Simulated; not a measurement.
## Structure optimisation: carbon, A15

The calculation used an electronic-structure code, DFT, r2SCAN, plane waves (500 eV) with PAW, scalar-relativistic. The PAW files were generated under PBE, with cores re-solved for the functional.

k-point mesh 7×7×7, Fermi-Dirac smearing 0.1 eV, no spin polarisation. Cell and atoms relax.

Starting structure:

```
C
1.0
     3.75460    0.00000    0.00000
     0.00000    3.75460    0.00000
     0.00000    0.00000    3.75460
C
8
Cartesian
  0.0000 0.0000 0.0000
  1.8773 1.8773 1.8773
  0.9387 0.0000 1.8773
  2.8160 0.0000 1.8773
  1.8773 0.9387 0.0000
  1.8773 2.8160 0.0000
  0.0000 1.8773 0.9387
  0.0000 1.8773 2.8160
```

Task: What cell does the relaxation end in?

Result: Pm-3n with a = 3.896 Å; 7.39 Å³ per atom against 6.62 at the start (11.7 %).

Task: How much energy does the relaxation gain?

Result: 47.1 meV per atom.

The r2SCAN relaxation behind this (8 atoms in its input) took 27 s of wall time on 2 threads (processor not recorded). The program was a development build.
